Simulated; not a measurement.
## Static calculation, Hf2Ga3

System: Hf2Ga3 (parent space group No. 43, strained and rattled), 10 atoms in the cell.

Input (lattice in Å, positions in fractions of it; a bare `kind: paw` takes the build's default datasets)
```yaml
crystal:
  lattice:
    - [4.709835, 0.018107, 2.697124]
    - [-4.690678, -0.039269, 2.664215]
    - [-0.05131, -6.960743, -2.65423]
  atoms:
    - { symbol: Hf, position: [0.097417, 0.06128, 0.159586] }
    - { symbol: Hf, position: [0.648918, 0.324728, 0.940576] }
    - { symbol: Hf, position: [0.005896, 0.201357, 0.663349] }
    - { symbol: Hf, position: [0.260833, 0.709745, 0.433042] }
    - { symbol: Ga, position: [0.241589, 0.590929, 0.046122] }
    - { symbol: Ga, position: [0.517336, 0.346545, 0.564152] }
    - { symbol: Ga, position: [0.72512, 0.678448, 0.317942] }
    - { symbol: Ga, position: [0.077055, 0.753756, 0.770326] }
    - { symbol: Ga, position: [0.613924, 0.778263, 0.821446] }
    - { symbol: Ga, position: [0.701742, 0.145583, 0.272922] }
kpoints:
  mp_grid: { grid: [3, 3, 2] }
hamiltonian:
  xc: r2scan
  pseudopotentials: { kind: paw }
scf:
  occupations: { method: fermi_dirac, width: 0.15 }
output:
  forces: true
  stress: true
basis:
  ecutwfc: 400
```

Method: r²SCAN, plane waves, PAW datasets (generated soft set 1) (development build).

Output, in brief

- Pressure: 0.46 GPa
- Largest force: 2.107 eV/Å on Hf1
- Smearing term TS: 30.9 meV/atom
- Valence electrons: 182
- Irreducible k-points: 10
- CPU time: of the order of 50 core-seconds on a shared host

| atom | Fx (eV/Å) | Fy (eV/Å) | Fz (eV/Å) |
| --- | --- | --- | --- |
| Hf1 | 0.894 | 0.373 | 1.871 |
| Hf2 | -0.287 | -0.210 | -0.682 |
| Hf3 | 0.327 | 0.597 | -0.380 |
| Hf4 | -0.001 | -0.692 | 0.228 |
| Ga5 | 0.865 | -0.477 | 0.754 |
| Ga6 | 0.532 | 1.271 | 0.044 |
| Ga7 | -0.231 | -0.017 | -1.220 |
| Ga8 | -0.250 | -0.250 | 0.453 |
| Ga9 | -0.727 | 0.079 | -0.252 |
| Ga10 | -1.123 | -0.676 | -0.816 |

Stress tensor in GPa, compression positive:
```
 0.72  0.06  0.64
 0.06 -3.89  0.79
 0.64  0.79  4.56
```

The stress includes the program's correction for the finite plane-wave basis.

The k-mesh is coarse, so these values belong to this mesh and can lie far from the converged ones. The cutoff lies below the one recommended for these datasets.
